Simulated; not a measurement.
# LaP: the change of pressure and energy above zero pressure cell with volume per atom

Results calculated with an electronic-structure code, not measured. Plane-wave density functional theory, PAW datasets, Gaussian smearing 0.05 eV: one cell with all forces under 0.002 eV/angstrom; stress (xx yy zz yz xz xy) and pressure positive in compression; spin moments; energy counted from the lowest of this functional's runs near zero pressure.

Cell of the first row (space group Fm-3m, No. 225):
```
CELL_PARAMETERS angstrom
0.00000 3.00310 3.00310
3.00310 0.00000 3.00310
3.00310 3.00310 0.00000
ATOMIC_POSITIONS crystal
La 0.50000 0.50000 0.50000
P 0.00000 0.00000 0.00000
```

Settings of every row: functional revPBE; exact exchange fraction 0; fraction rule fixed; exchange screening 0 Å⁻¹; dispersion none; spin treatment none; moment partition spheres; spin axis none; wave cutoff 420 eV; k mesh 8x8x8; SCF start atoms; lower state search light; symmetry use detected.

Atom first moment, atom hubbard u: 0 on all atoms.

Limits: no spin-orbit coupling, which matters for these elements.

```csv
row,volume per atom (Å³),pressure (GPa),energy above zero pressure cell (meV per atom)
1,27.083,3.06,10.32
2,27.339,?,?
3,27.647,1.45,2.46
4,27.759,1.15,1.56
5,28.211,0,0
6,28.776,-1.31,2.37
7,29.34,-2.49,9.09
```

Question: what pressure and energy above zero pressure cell should row 2 give?

Worked fit of pressure. Take u = (V_r/V)^(2/3) − 1 with V_r = 27.985 Å³ an atom, which is twice the finite (Eulerian) strain; such expansions in the strain, on which the Birch-Murnaghan equation of state is built, carry the rest volume and the bulk modulus. The shown rows have u = 0.02208, 0.00813, 0.00542, -0.00535, -0.01841, -0.03103. Least squares give pressure = 0.563 + 106.78 × u + 279 × u² + 278 × u³ GPa; a parabola predicts inner rows, each left out in turn, worse (root mean square 0.0018 against 0.0003 GPa). All shown rows lie on it to the printed digit. The pressure vanishes at u = -0.0053, or V = 28.21 Å³ an atom, and there the bulk modulus at fixed shape and fractions is B = −V dP/dV = (2/3)(1 + u) dP/du = 68.8 GPa. The withheld row has u = 0.01569, so the fit gives 0.563 + 106.78 × (0.01569) + 279 × (0.01569)² + 278 × (0.01569)³ = 2.31 GPa.

The calculation gave 2.31 GPa. The fit meets it to the printed digit.

Worked fit of energy above zero pressure cell. Take u = (V_r/V)^(2/3) − 1 with V_r = 27.985 Å³ an atom, which is twice the finite (Eulerian) strain; such expansions in the strain, on which the Birch-Murnaghan equation of state is built, carry the rest volume and the bulk modulus. The shown rows have u = 0.02208, 0.00813, 0.00542, -0.00535, -0.01841, -0.03103. Least squares give energy above zero pressure cell = 0.374 + 144.39 × u + 13796 × u² + 2938 × u³ meV per atom; a parabola predicts inner rows, each left out in turn, worse (root mean square 0.019 against 0.007 meV per atom). All shown rows lie on it to the printed digit. Its lowest point lies at u = -0.0052, or V = 28.21 Å³ an atom, and the curvature there gives the bulk modulus at fixed shape and fractions, B = (4/9)(1 + u)² E″(u)/V = 68.7 GPa. The withheld row has u = 0.01569, so the fit gives 0.374 + 144.39 × (0.01569) + 13796 × (0.01569)² + 2938 × (0.01569)³ = 6.05 meV per atom.

The calculation gave 6.05 meV per atom. The fit meets it to the printed digit.

Cost: 7 timed runs behind this (revPBE single point; inputs of 2 atoms) took 0.6 to 0.63 s of wall time each (median 0.61 s), on 4 threads of Arm Neoverse V1. Launch command: `dft run input.yaml --threads 4 --pin off --max-ram 6144MiB --backend cpu --events-out ev --progress --plain --runs-dir out`. The hosts were shared, so the times are rough. The program was a development build.
